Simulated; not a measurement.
Level of theory: DFT PBE, scalar-relativistic, plane waves, PAW. Settings: cutoff 420 eV, Γ-centred meshes spaced at most about 0.3 Å⁻¹, and about 0.25 Å⁻¹ or finer for metals (2π included), Gaussian smearing. No spin polarisation.

All energies are static (0 K, no zero-point motion).

Task: Order these relaxed structures of BC7 by energy, lowest first, with the energy over the lowest of them.
1.

```
CELL_PARAMETERS angstrom
2.51462 0.00000 0.00000
0.00000 2.51462 0.00000
0.00000 0.00000 7.49999
ATOMIC_POSITIONS crystal
B 0.00000 0.00000 0.00000
C 0.50000 0.50000 0.25852
C 0.50000 0.00000 0.38111
C 0.50000 0.50000 0.74148
C 0.00000 0.50000 0.61889
C 0.50000 0.00000 0.85694
C 0.00000 0.00000 0.50000
C 0.00000 0.50000 0.14306
```

2.

```
CELL_PARAMETERS angstrom
2.51976 1.45478 4.32544
-2.51976 1.45478 4.32544
0.00000 -2.90956 4.32544
ATOMIC_POSITIONS crystal
B 0.00002 0.00002 0.00002
C 0.99620 0.50190 0.50190
C 0.82860 0.82860 0.34280
C 0.50190 0.99620 0.50190
C 0.34280 0.82860 0.82860
C 0.50190 0.50190 0.99620
C 0.82860 0.34280 0.82860
C 0.33331 0.33331 0.33331
```

3.

```
CELL_PARAMETERS angstrom
3.61972 0.00000 0.00000
0.00000 3.61972 0.00000
0.00000 0.00000 3.61972
ATOMIC_POSITIONS crystal
B 0.00000 0.00000 0.00000
C 0.50000 0.50000 0.00000
C 0.74521 0.25479 0.74521
C 0.25479 0.74521 0.74521
C 0.00000 0.50000 0.50000
C 0.25479 0.25479 0.25479
C 0.74521 0.74521 0.25479
C 0.50000 0.00000 0.50000
```

Result: 2 (0 meV/atom), 1 (35 meV/atom), 3 (106 meV/atom). Forms: cell 2 R3m; cell 1 P-4m2; cell 3 P-43m. Counting C atoms around B (those within 1.25 times the shortest such distance or 1.15 times the sum of covalent radii, 1.27 where that leaves under three): cell 2 has B 3; cell 1 has B 4; cell 3 has B 4. Cell 2 holds C–C nets (shortest 1.43 Å); cell 1 holds C–C nets (shortest 1.53 Å); cell 3 holds C–C bonds in all directions (shortest 1.56 Å). Origin: cell 1 and cell 3, each invented, matching a Materials Project cell; cell 2, invented. The lowest form computed isn't among them: it has space group P6/mmm (No. 191), 11.9 Å³/atom and lies 31 meV/atom below the best shown. Even the lowest of the cells shown lies +0.16 eV/atom against the elements.

Weakly bound directions are ill-defined at this level, which has no dispersion term (R3m), and this can change margins and order among such cells. In R3m, P-4m2, P-43m an odd number of electrons in the primitive cell allows no gap without spin; a larger cell or a magnetic state could open one. Cells relaxed within their symmetry can be saddle points. Some types were kept out of the candidates beforehand, so the set may lack a known form.
